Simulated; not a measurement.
The calculation used DFT PBE, scalar-relativistic, plane waves, PAW. All cells share a 420 eV cutoff and Γ-centred k meshes spaced at most about 0.3 Å⁻¹ (about 0.25 or finer for metals, 2π included). No spin polarisation in the final relaxations.

These are static total energies at zero pressure.

Two forms of TlPb₂ were relaxed alike.

A.

Space group R-3m:H (No. 166). a = 3.549 Å, b = 3.549 Å, c = 26.255 Å, α = 90.00°, β = 90.00°, γ = 120.00°
```json
{"atom": "Tl", "site": "3a", "symmetry": "-3m", "x": "0.0000", "y": "0.0000", "z": "0.0000"}
{"atom": "Pb", "site": "6c", "symmetry": "3m", "x": "0.3333", "y": "0.6667", "z": "0.8880"}
```

B.

Space group P6/mmm (No. 191). a = 3.415 Å, b = 3.415 Å, c = 9.776 Å, α = 90.00°, β = 90.00°, γ = 120.00°
| atom | site | symmetry | x | y | z |
| --- | --- | --- | --- | --- | --- |
| Tl | 1b | 6/mmm | 0.0000 | 0.0000 | 0.5000 |
| Pb | 2e | 6mm | 0.0000 | 0.0000 | 0.1669 |

Question: Which would you expect to be lower, and how large is the difference?

Answer: A is lower, by 118 meV/atom. A has space group R-3m (No. 166), 31.8 Å³/atom and no gap on its mesh; B has space group P6/mmm (No. 191), 32.9 Å³/atom and no gap. Counting all near atoms (those within 1.25 times the shortest distance at each site), A has Tl 12, Pb 12 and B has Tl 8, Pb 8. The denser one is the lower, and pressure would at first widen the difference. In A, around Tl lie 6 Tl at 3.55 Å and 6 Pb at 3.58 Å; Pb is surrounded by 9 Pb at 3.53–3.55 Å and 3 Tl at 3.58 Å. In B, Tl has 2 Pb at 3.26 Å and 6 Tl at 3.41 Å; around Pb lie 1 Tl at 3.26 Å and 7 Pb at 3.26–3.41 Å. Both come from invented guesses.

These runs have no spin–orbit coupling, which can matter for Pb and Tl. Cells relaxed within their symmetry can be saddle points.

Time and hardware: of two of the runs behind this (PBE cell relaxation; inputs of 3 atoms), the shorter needed 80 s of wall time and the longer 3.8 min, on one thread of Arm Neoverse V2. Launch command: `dft run input.yaml --threads 1 --pin off --max-ram 2560MiB --backend cpu --events-out ev --progress --plain --runs-dir out`. The hosts were shared with other jobs. The program was a development build.
